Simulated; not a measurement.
This run works on a generated trial structure, not on a known crystal.

Input and command of a plane-wave DFT calculation:

```yaml
crystal:
  lattice:
    - [3.75295664, 0.0, 0.0]
    - [-1.87647832, 3.25015579, 0.0]
    - [0.0, 0.0, 23.50356109]
  atoms:
    - { symbol: Pd, position: [0.0, 0.0, 0.0] }
    - { symbol: Pd, position: [0.0, 0.0, 0.25] }
    - { symbol: Pd, position: [0.0, 0.0, 0.75] }
    - { symbol: Pt, position: [0.0, 0.0, 0.5] }
    - { symbol: Se, position: [0.66666667, 0.33333333, 0.19365296] }
    - { symbol: Se, position: [0.66666667, 0.33333333, 0.44365296] }
    - { symbol: Se, position: [0.66666667, 0.33333333, 0.69365296] }
    - { symbol: Se, position: [0.66666667, 0.33333333, 0.94365296] }
    - { symbol: Se, position: [0.33333333, 0.66666667, 0.05634704] }
    - { symbol: Se, position: [0.33333333, 0.66666667, 0.30634704] }
    - { symbol: Se, position: [0.33333333, 0.66666667, 0.55634704] }
    - { symbol: Se, position: [0.33333333, 0.66666667, 0.80634704] }
basis:
  ecutwfc: 420
kpoints:
  mp_grid: { grid: [12, 12, 2] }
hamiltonian:
  xc: pbe
scf:
  occupations: { method: gaussian, width: 0.01 }
output:
  forces: true
  stress: true
  eigenvalues: true
relax:
  adjacent_minimum: "off"
  f_tol: 0.01
  max_steps: 80
  cell: { stress_tol: 0.05 }
```

```bash
dft run input.yaml --threads 4 --pin off --max-ram 8192MiB --backend cpu --events-out ev --progress --plain --runs-dir out
```

Processor: Intel(R) Xeon(R) Platinum 8375C CPU @ 2.90GHz (Ice Lake), 4 threads, on a host shared with other jobs.

**Question.** How long does it run, and how much memory does it take?

**Answer.** About 4.8 min, peak memory 1.7 GiB. It solves 120 bands at 38 k points (after reduction by symmetry) with about 4915 plane waves (on the last cell), in 148 SCF iterations over 16 ionic steps.
